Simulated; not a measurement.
Theory: DFT PBE, scalar-relativistic, plane waves, PAW. All cells share a 420 eV cutoff and Γ-centred k meshes spaced at most about 0.3 Å⁻¹ (about 0.25 or finer for metals, 2π included). No spin polarisation.

Temperature and zero-point effects are left out.

Two relaxed structures of Mg₃B:

1.

```cif
data_structure
_symmetry_space_group_name_H-M 'P4/mmm'
_symmetry_Int_Tables_number 123
_cell_length_a 3.0127
_cell_length_b 3.0127
_cell_length_c 9.2692
_cell_angle_alpha 90.000
_cell_angle_beta 90.000
_cell_angle_gamma 90.000
_cell_volume 84.13
loop_
_atom_site_label
_atom_site_type_symbol
_atom_site_symmetry_multiplicity
_atom_site_Wyckoff_symbol
_atom_site_fract_x
_atom_site_fract_y
_atom_site_fract_z
_atom_site_occupancy
Mg1 Mg 2 h 0.50000 0.50000 0.74533 1
Mg2 Mg 1 a 0.00000 0.00000 0.00000 1
B1 B 1 d 0.50000 0.50000 0.50000 1
```

2.

```cif
data_structure
_symmetry_space_group_name_H-M 'Fm-3m'
_symmetry_Int_Tables_number 225
_cell_length_a 6.4470
_cell_length_b 6.4470
_cell_length_c 6.4470
_cell_angle_alpha 90.000
_cell_angle_beta 90.000
_cell_angle_gamma 90.000
_cell_volume 267.96
loop_
_atom_site_label
_atom_site_type_symbol
_atom_site_symmetry_multiplicity
_atom_site_Wyckoff_symbol
_atom_site_fract_x
_atom_site_fract_y
_atom_site_fract_z
_atom_site_occupancy
Mg1 Mg 4 b 0.50000 0.00000 0.00000 1
Mg2 Mg 8 c 0.25000 0.75000 0.75000 1
B1 B 4 a 0.00000 0.00000 0.00000 1
```

Question: Which would you expect to be lower, and how large is the difference?

Answer: Cell 2 is lower, by 275 meV/atom. Cell 1 has space group P4/mmm (No. 123), 21.0 Å³/atom and no gap on its mesh; cell 2 has the BiF3 (D0_3) type, space group Fm-3m (No. 225), 16.7 Å³/atom and no gap. Counting Mg atoms around B (those within 1.25 times the shortest such distance or 1.15 times the sum of covalent radii, 1.27 where that leaves under three; a plus sign parts nearer from farther groups; the shortest distance is added where it exceeds 1.18 times the sum of covalent radii), cell 1 has B 2 and cell 2 has B 8+6 from 2.8 Å. The denser one is the lower, and pressure would at first widen the difference. Even the lower one lies +0.64 eV/atom against the reference forms of the elements (uncorrected), so neither is stable at this level. Both come from invented guesses. The lowest form computed isn't among them: it has the Cu3Au (L1_2) type, space group Pm-3m (No. 221), 16.5 Å³/atom and lies 78 meV/atom below the best shown.

Cells relaxed within their symmetry can be saddle points. Some types were kept out of the candidates beforehand, so the set may lack a known form.
